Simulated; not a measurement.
# InHg under changes of volume

One of the cells (23.948 Å³/atom); the others are scaled copies at fixed shape and fractional positions:

```
In Hg
1.0
     3.31875    0.00000    0.00000
    -1.65937    2.87412    0.00000
     0.00000    0.00000    5.02124
In Hg
1 1
Direct
  0.66667 0.33333 0.00000
  0.00000 0.00000 0.50000
```

The cell was built by a generator and needn't be a form met in nature.

```yaml
Program: an electronic-structure code
Functional: PBE
Potentials_or_basis: all-electron LAPW, scalar-relativistic
Cutoff: 212 eV (chosen from the basis error)
Basis_error_allowed: 0.0005 eV/atom
k_mesh: 9 × 9 × 6
Occupations: fermi-dirac, width 0.05 eV
Spin: no spin polarisation
```

```csv
volume (Å³/atom),energy over the lowest point (meV/atom),pressure (GPa)
22.511,94.71,9.3
22.990,69.36,7.7
23.469,48.47,6.3
23.948,31.51,5.1
24.426,?,?
24.905,7.67,3.0
25.384,0.00,2.2
```

What does the run at 24.426 Å³/atom give?

Energy over the lowest point 18.05 meV/atom; pressure 4.0 GPa.

Worked out: A Birch-Murnaghan fit of order 3 (a polynomial in V^(-2/3)) to the other rows has no minimum within the range. It gives 18.07 meV/atom at 24.426 Å³/atom, against the run's 18.05, and -dE/dV = 4.0 GPa, against 4.0.

Energies are extrapolated to zero smearing.

Run times: 7 timed runs behind this (PBE single point; inputs of 2 atoms) took 25 to 29 s of wall time each (median 28 s), on one thread of Arm Neoverse V2. Launch command: `dft run input.yaml --threads 1 --pin off --max-ram 3072MiB --backend cpu --events-out ev --progress --plain --runs-dir out`. The hosts were shared, and the program was a development build.
